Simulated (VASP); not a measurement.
Write the native input for VASP 6.6.1 that does the following.

| Property | Result |
| --- | --- |
| Task | single point |
| Functional | PBEsol |
| Potentials or basis | VASP PAW PBE potentials, release 64 (C, O, H) |
| Cutoff | 400 eV |
| k mesh | 1 × 1 × 1 |
| Occupations | gaussian, width 0.01 eV |
| Spin | no spin polarisation |
| Further INCAR settings | ALGO = Normal; EDIFF = 1e-06; NBANDS = 23; ISYM = 0 |

The structure of C3OH6 lies in POSCAR:

```
H6C3O                                   
1.0
   14.7357819089      0.0000000000      0.0000000000
    0.0000000000     15.2357819089      0.0000000000
    0.0000000000      0.0000000000     15.7357819089
  C               O               H             
     3     1     6
Selective dynamics
Direct
     0.4932542829999988    0.4430135703999980    0.5451024154000024   F   F   F
     0.5252811783767233    0.4985238678584956    0.4696751405351109   T   T   T
     0.4850533606665612    0.5894220648381328    0.4702754903145103   T   T   T
     0.5262590614278678    0.6565918025601067    0.4532528421004972   T   T   T
     0.5197136958062734    0.3757640570987338    0.5410031287147937   T   T   T
     0.4186910626779892    0.4391108273289845    0.5466580382994126   T   T   T
     0.5159849120055587    0.4714283265174108    0.6057106980980117   T   T   T
     0.5995556512374510    0.5044974343340612    0.4662691730088051   T   T   T
     0.5026318578732494    0.4675719784195256    0.4097133657935995   T   T   T
     0.4112689210347137    0.5924187738328359    0.4881985787743499   T   T   T
```

The input as run:

INCAR

```
ALGO = Normal
EDIFF = 1E-6
ENCUT = 400
GGA = PS
ISIF = 2
ISMEAR = 0
ISYM = 0
LASPH = T
LCHARG = F
LREAL = F
LWAVE = F
NBANDS = 23
NELM = 60
PREC = Accurate
SIGMA = 0.01
```

KPOINTS

```
k-points
0
Gamma
  1 1 1
```

Potentials or basis: VASP PAW PBE potentials, release 64 (C, O, H).

The run is started by

```bash
$ cat potpaw_PBE.64/C/POTCAR potpaw_PBE.64/O/POTCAR potpaw_PBE.64/H/POTCAR > POTCAR
$ mpirun -np 4 vasp_gam > vasp.out
```

Results of the run:

```yaml
Largest_force: 0.321 eV/Å
Gap_between_the_frontier_levels: 3.69 eV
```

Caveat: the standard files for N, O and F lose accuracy on very short bonds; the PAW data sets were made with another functional, which shifts forces and pressure a little.

Wall time 57 s on 4 MPI ranks on Intel(R) Xeon(R) 6975P-C (Granite Rapids) (shared host), peak memory 0.63 GiB a rank.
